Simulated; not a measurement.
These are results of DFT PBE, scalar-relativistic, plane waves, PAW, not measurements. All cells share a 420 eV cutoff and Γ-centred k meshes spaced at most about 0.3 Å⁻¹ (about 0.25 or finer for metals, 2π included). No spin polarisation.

Each guess is relaxed in cell and atoms at zero pressure, on a coarse mesh first where it starts far from rest and then on a converged one. The steps can't lower the symmetry of the start, but it can rise. Energies are static (0 K, no zero-point motion).

Two unrelaxed guesses for NbMo2S6:

A. (collinear spin from parallel moments)

```xyz
9
Lattice="6.0664 0.0000 0.0000 -3.0332 5.2537 0.0000 0.0000 0.0000 6.0811" Properties=species:S:1:pos:R:3 pbc="T T T"
Nb    0.0000    0.0000    0.0000
Mo    3.0332    1.7512    0.0000
Mo    0.0000    3.5025    0.0000
S     2.0221    3.5025    1.5148
S     2.0221    0.0000    1.5148
S    -1.0111    1.7512    1.5148
S    -2.0221    3.5025    4.5663
S     4.0443    0.0000    4.5663
S     1.0111    1.7512    4.5663
```

B. (collinear spin from parallel moments)

```xyz
9
Lattice="2.3929 0.0000 0.0000 -1.1965 2.0724 0.0000 0.0000 0.0000 39.0821" Properties=species:S:1:pos:R:3 pbc="T T T"
Nb    0.0000    0.0000    0.0000
Mo    0.0000    0.0000   26.0549
Mo    0.0000    0.0000   13.0272
S     0.0000    1.3816   27.2207
S     0.0000    1.3816    1.1658
S     0.0000    1.3816   14.1931
S     0.0000    1.3816   37.9163
S     0.0000    1.3816   11.8614
S     0.0000    1.3816   24.8891
```

**Question.** Do they relax into the same structure? If not, which is lower?

**Answer.** No. B ends lower, by 176 meV/atom. A: P-31m at 21.5 Å³/atom → P-31m at 21.2 Å³/atom; B: P-6m2 at 21.5 Å³/atom → P-6m2 at 22.7 Å³/atom. Counting S atoms around Mo and Nb (those within 1.25 times the shortest such distance or 1.15 times the sum of covalent radii, 1.27 where that leaves under three), the end of A and the end of B both have Nb 6, Mo 6. End of A. Conventional cell: a = 5.626 Å, c = 6.956 Å. Nb is surrounded by 6 S at 2.46 Å and 6 Mo at 3.25 Å; around Mo lie 6 S at 2.44 Å, 3 Mo at 3.25 Å and 3 Nb at 3.25 Å; S is surrounded by 2 Mo at 2.44 Å and 1 Nb at 2.46 Å. End of B. Conventional cell: a = 3.240 Å, c = 22.520 Å. Nb has 6 S at 2.46 Å; around Mo lie 6 S at 2.43 Å; around S on its first site lie 3 Mo at 2.43 Å; 2 more sites not described.

Ends held by symmetry can be saddle points. Neither end is the lowest form computed: that has space group P-6m2 (No. 187) and lies 0 meV/atom below the better end. No dispersion correction is applied, so the spacing and binding between layers, chains or molecules are poorly described (P-6m2, P-31m), and this can change margins and order among such cells. In P-6m2, P-31m an odd number of electrons in the primitive cell allows no gap without spin; a larger cell or a magnetic state could open one. Some candidate types were left out of the draw beforehand, so a known form may be missing.
